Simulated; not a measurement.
**How far is this In₂O₃ from the hull?**

The calculation used an electronic-structure code, DFT PBE, scalar-relativistic, plane waves, PAW. All cells share a 420 eV cutoff and Γ-centred k meshes spaced about 0.3 Å⁻¹ or finer (0.25 for metals, 2π included). No spin polarisation.

Energies over the elements count from the elements' standard structures at the same level (O₂ as a molecule), with no fitted energy shifts.

These are static total energies at zero pressure.

The competitors are the elements and 1 reference phase of this chemical system (from databases or known types: In2O3), relaxed at the same level; other known phases may be missing.

The candidate was reached from: Rh2O3 type (R-3c).

```
CELL_PARAMETERS angstrom
2.78781 1.60954 4.91948
-2.78781 1.60954 4.91948
0.00000 -3.21908 4.91948
ATOMIC_POSITIONS crystal
In 0.35720 0.35720 0.35720
In 0.14280 0.14280 0.14280
In 0.64280 0.64280 0.64280
In 0.85720 0.85720 0.85720
O 0.54655 0.95345 0.25000
O 0.25000 0.54655 0.95345
O 0.95345 0.25000 0.54655
O 0.45345 0.04655 0.75000
O 0.75000 0.45345 0.04655
O 0.04655 0.75000 0.45345
```

Question: Is it stable, and against what?

Answer: Not the lowest form: another structure of the same formula lies lower. Its formation energy is -1.527 eV/atom. The lowest competing phase at this composition is this:

```csv
phase,space group,source,share of atoms,ΔE_f (eV/atom)
In2O3,Ia-3 (No. 206),Materials Project,1.0000,-1.556
```

The candidate lies 29 meV/atom above this phase. The same end was reached from a cell as deposited in COD. That margin is within the range where metastable phases are often made. Phonons aren't part of this comparison. It has the corundum type.
